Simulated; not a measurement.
Method: DFT PBE, scalar-relativistic, plane waves, PAW. All cells share a 420 eV cutoff and Γ-centred k meshes spaced at most about 0.3 Å⁻¹ (about 0.25 or finer for metals, 2π included). No spin polarisation.

These are static total energies at zero pressure.

Two relaxed structures of CaHf₃:

A.

Space group Fm-3m (No. 225). a = 7.307 Å, b = 7.307 Å, c = 7.307 Å, α = 90.00°, β = 90.00°, γ = 90.00°
```
atom  site  symmetry       x       y       z
  Ca    4b      m-3m  0.5000  0.0000  0.0000
  Hf    8c      -43m  0.2500  0.7500  0.7500
  Hf    4a      m-3m  0.0000  0.0000  0.0000
```

B.

Space group Pm-3m (No. 221). a = 4.608 Å, b = 4.608 Å, c = 4.608 Å, α = 90.00°, β = 90.00°, γ = 90.00°
```
atom  site  symmetry       x       y       z
  Ca    1a      m-3m  0.0000  0.0000  0.0000
  Hf    3c    4/mm.m  0.0000  0.5000  0.5000
```

**Question.** Which would you expect to be lower, and how large is the difference?

**Answer.** B is lower, by 119 meV/atom. A has the BiF3 (D0_3) type, space group Fm-3m (No. 225), 24.4 Å³/atom and no gap on its mesh; B has the Cu3Au (L1_2) type, space group Pm-3m (No. 221), 24.5 Å³/atom and no gap. Counting all near atoms (those within 1.25 times the shortest distance at each site; a plus sign parts nearer from farther groups), A has Ca 8+6, Hf 8+6 and B has Ca 12, Hf 12. Even the lower one lies +0.41 eV/atom against the reference forms of the elements (uncorrected), so neither is stable at this level. In A, around Ca lie 8 Hf at 3.16 Å and 6 Hf at 3.65 Å; Hf on a site of symmetry -43m is surrounded by 4 Ca at 3.16 Å, 4 Hf at 3.16 Å and 6 Hf at 3.65 Å; Hf on a site of symmetry m-3m has 8 Hf at 3.16 Å and 6 Ca at 3.65 Å. In B, Ca has 12 Hf at 3.26 Å; Hf has 4 Ca at 3.26 Å and 8 Hf at 3.26 Å. Both come from invented guesses.

Spin–orbit coupling, which can matter for Hf, is left out. Cells relaxed within their symmetry can be saddle points.
